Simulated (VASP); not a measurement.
# Nb: energy along a vibration (SMASS = -2)

Nb, P4/nmm (no. 129), 2 atoms in the cell. PBEsol, energy along a line of displacements; PAW potentials Nb_sv (PBE set).

Mode: longitudinal mode at X; Step along the mode (Å): 0.01.

## Input

INCAR:
```
SYSTEM = Nb
GGA = PS
PREC = Accurate
ENCUT = 450
EDIFF = 1E-8
ALGO = Normal
LREAL = .False.
LASPH = .True.
ISMEAR = 1
SIGMA = 0.15
ISYM = 0
LWAVE = .False.
LCHARG = .False.
IBRION = 0
SMASS = -2
POTIM = 1
NSW = 9
NELMIN = 4
KPAR = 2
```

KPOINTS:
```
Automatic mesh
0
Gamma
  13 13 9
  0 0 0
```

POSCAR:
```
Nb
1.0
    2.1150000000      2.1150000000      0.0000000000
   -2.1150000000      2.1150000000      0.0000000000
    0.0000000000      0.0000000000      4.2300000000
Nb
2
Direct
    0.0000000000      0.0000000000     -0.0047281324
    0.5000000000      0.5000000000      0.5047281324

    0.0000000000   0.0000000000   0.0050000000
    0.0000000000   0.0000000000  -0.0050000000
```

Commands:
```
cat potpaw_PBE.64/Nb_sv/POTCAR > POTCAR
mpirun -np 2 vasp_std > vasp.out
```

## Result

- Harmonic frequency (THz, negative if unstable): 4.74
- Force constant (eV/Å²): 4.27
- Cubic term (eV/Å³): 0.0
- Quartic term (eV/Å⁴): 44

Energy along the mode:

| Displacement (Å) | Energy (meV) |
|---|---|
| -0.040 | 3.526 |
| -0.030 | 1.956 |
| -0.020 | 0.860 |
| -0.010 | 0.213 |
| 0.000 | 0.000 |
| 0.010 | 0.213 |
| 0.020 | 0.860 |
| 0.030 | 1.956 |
| 0.040 | 3.526 |

OSZICAR:
```
N       E                     dE             d eps       ncg     rms          rms(c)
DAV:   1     0.268367710298E+03    0.26837E+03   -0.14031E+04 25898   0.143E+03
DAV:   2    -0.596977983243E+01   -0.27434E+03   -0.27127E+03 32663   0.556E+02
DAV:   3    -0.217921664333E+02   -0.15822E+02   -0.15420E+02 50233   0.101E+02
DAV:   4    -0.222691724972E+02   -0.47701E+00   -0.47269E+00 33079   0.161E+01
DAV:   5    -0.222952292545E+02   -0.26057E-01   -0.25991E-01 44578   0.343E+00    0.981E+00
DAV:   6    -0.212861636019E+02    0.10091E+01   -0.20471E+00 35521   0.145E+01    0.330E+00
DAV:   7    -0.211589080368E+02    0.12726E+00   -0.80040E-01 45564   0.798E+00    0.154E+00
DAV:   8    -0.211663706573E+02   -0.74626E-02   -0.44826E-02 37112   0.237E+00    0.274E-01
DAV:   9    -0.211660460209E+02    0.32464E-03   -0.62922E-03 37281   0.866E-01    0.465E-02
DAV:  10    -0.211660262946E+02    0.19726E-04   -0.47313E-04 39662   0.232E-01    0.385E-02
DAV:  11    -0.211660118429E+02    0.14452E-04   -0.46745E-05 37398   0.935E-02    0.145E-02
DAV:  12    -0.211660140608E+02   -0.22179E-05   -0.56338E-06 38932   0.325E-02    0.454E-03
[... left out ...]
      8 T=  1862. E= -.20926848E+02 F= -.21167584E+02 E0= -.21167672E+02  EK= 0.24074E+00 SP= 0.00E+00 SK= 0.00E+00
[... last step whole ...]
       N       E                     dE             d eps       ncg     rms          rms(c)
DAV:   1    -0.211659970532E+02    0.15868E-02   -0.64789E-03 39861   0.365E+00    0.105E-03
DAV:   2    -0.211660130928E+02   -0.16040E-04   -0.16209E-04 34994   0.502E-02    0.410E-04
DAV:   3    -0.211660136037E+02   -0.51097E-06   -0.51414E-06 28234   0.733E-03    0.321E-04
DAV:   4    -0.211660136154E+02   -0.11715E-07   -0.11663E-07 24449   0.139E-03    0.247E-04
DAV:   5    -0.211660136135E+02    0.19695E-08   -0.45305E-09 18402   0.462E-04
      9 T=  1862. E= -.20925277E+02 F= -.21166014E+02 E0= -.21166145E+02  EK= 0.24074E+00 SP= 0.00E+00 SK= 0.00E+00
```

Limits: NELMIN = 4 forces that many electronic steps, so a loose EDIFF looks better here than it is.

VASP 6.6.1 took 400 s on 2 cores (Intel Xeon Platinum 8375C @ 2.90GHz (Ice Lake)), a shared host.
